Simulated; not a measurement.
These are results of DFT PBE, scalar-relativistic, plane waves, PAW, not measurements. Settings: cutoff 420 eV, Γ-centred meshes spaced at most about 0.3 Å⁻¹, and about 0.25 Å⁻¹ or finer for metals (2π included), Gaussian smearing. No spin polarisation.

All energies are static (0 K, no zero-point motion).

Question: Order these relaxed structures of ZrPbO₄ by energy, lowest first, with the energy over the lowest of them.
A.

Space group I4_1/amd:1 (No. 141). a = 7.038 Å, b = 7.038 Å, c = 7.292 Å, α = 90.00°, β = 90.00°, γ = 90.00°
```
atom  site  symmetry       x       y       z
  Zr    4b      -4m2  0.5000  0.0000  0.2500
  Pb    4a      -4m2  0.0000  0.5000  0.2500
   O   16h       .m. 0.5000  0.2947  0.8180
```

B.

Space group P4/mmm (No. 123). a = 3.715 Å, b = 3.715 Å, c = 5.273 Å, α = 90.00°, β = 90.00°, γ = 90.00°
```tsv
atom	site	symmetry	x	y	z
Zr	1d	4/mmm	0.5000	0.5000	0.5000
Pb	1a	4/mmm	0.0000	0.0000	0.0000
O	4i	2mm.	0.5000	0.0000	0.7393
```

Answer: B (0 meV/atom), A (161 meV/atom). Counting O atoms around Pb and Zr (those within 1.25 times the shortest such distance or 1.15 times the sum of covalent radii, 1.27 where that leaves under three): B has Zr 8, Pb 8; A has Zr 4, Pb 4. Both come from invented guesses.

Spin–orbit coupling, which can matter for Pb, is left out. Cells relaxed within their symmetry can be saddle points. Some structure types and database cells were kept out of the candidates from the start, so a known form may be missing.
